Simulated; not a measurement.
## OsO$_{2}$ (Fm-3m): G0W0 and the choice of datasets

```cif
data_structure
_symmetry_space_group_name_H-M 'P 1'
_symmetry_Int_Tables_number 1
_cell_length_a 3.4295
_cell_length_b 3.4295
_cell_length_c 3.4295
_cell_angle_alpha 60.000
_cell_angle_beta 60.000
_cell_angle_gamma 60.000
_cell_volume 28.52
loop_
_atom_site_label
_atom_site_type_symbol
_atom_site_fract_x
_atom_site_fract_y
_atom_site_fract_z
_atom_site_occupancy
Os1 Os 0.00000 0.00000 0.00000 1
O1 O 0.25000 0.25000 0.25000 1
O2 O 0.75000 0.75000 0.75000 1
```

Held fixed:

```json
{"orbitals": "PBE", "k mesh": "4×4×4", "empty bands": "184", "response cutoff": "200 eV", "frequencies": "contour deformation", "q → 0 term": "analytic weight of Carrier, Rohra and Görling", "band sums": "cut at the band count", "spin-orbit coupling": "off"}
```

The gap is read from k = (0.25, -0.5, -0.25) to k = (0, 0, -0.5), linearised, between the Kohn-Sham band edges among the points solved. ε∞ is the electronic dielectric constant on this mesh.

Task: Taking all-electron, 3630 eV as the reference, which of the others (hard PAW, 700 eV; hand-made PAW, accurate, 900 eV; hand-made PAW, 930 eV; JTH PAW, 700 eV; soft PAW (1st gen.), 420 eV; norm-conserving, 1240 eV) gives the gap farthest from it?

Result: Farthest from all-electron, 3630 eV in the G0W0 gap: norm-conserving, 1240 eV (-0.07 eV). The nearest differs by 0.004 eV.

```json
{"datasets, wave cutoff": "all-electron, 3630 eV", "KS gap (eV)": "0.99", "G0W0 gap (eV)": "1.87", "ε∞": "14.3"}
{"datasets, wave cutoff": "hard PAW, 700 eV", "KS gap (eV)": "0.99", "G0W0 gap (eV)": "1.87", "ε∞": "14.3"}
{"datasets, wave cutoff": "hand-made PAW, accurate, 900 eV", "KS gap (eV)": "0.98", "G0W0 gap (eV)": "1.85", "ε∞": "14.4"}
{"datasets, wave cutoff": "hand-made PAW, 930 eV", "KS gap (eV)": "0.98", "G0W0 gap (eV)": "1.85", "ε∞": "14.3"}
{"datasets, wave cutoff": "JTH PAW, 700 eV", "KS gap (eV)": "0.96", "G0W0 gap (eV)": "1.86", "ε∞": "14.6"}
{"datasets, wave cutoff": "soft PAW (1st gen.), 420 eV", "KS gap (eV)": "0.98", "G0W0 gap (eV)": "1.88", "ε∞": "14.3"}
{"datasets, wave cutoff": "norm-conserving, 1240 eV", "KS gap (eV)": "0.96", "G0W0 gap (eV)": "1.80", "ε∞": "14.5"}
```

The cell is a model at fixed atoms and needn't be the relaxed known crystal. Open d or f shells are treated without spin polarisation, so the state needn't be the lowest. Soft PAW datasets can miss an all-electron G0W0 gap by more than 5 %. With norm-conserving pseudopotentials the core–valence exchange is only approximate, which can shift gaps by tenths of an eV and RPA lattice constants by most of a per cent. Points k are given in fractions of the reciprocal vectors. The mesh is coarse, so these are values at the stated settings, not converged ones. Band sums or response are cut, so the gap isn't at its basis limit. The gap is read on the mesh, and the crystal's band edges can lie off it. Meshes this coarse can overestimate the dielectric constant by a tenth and more.
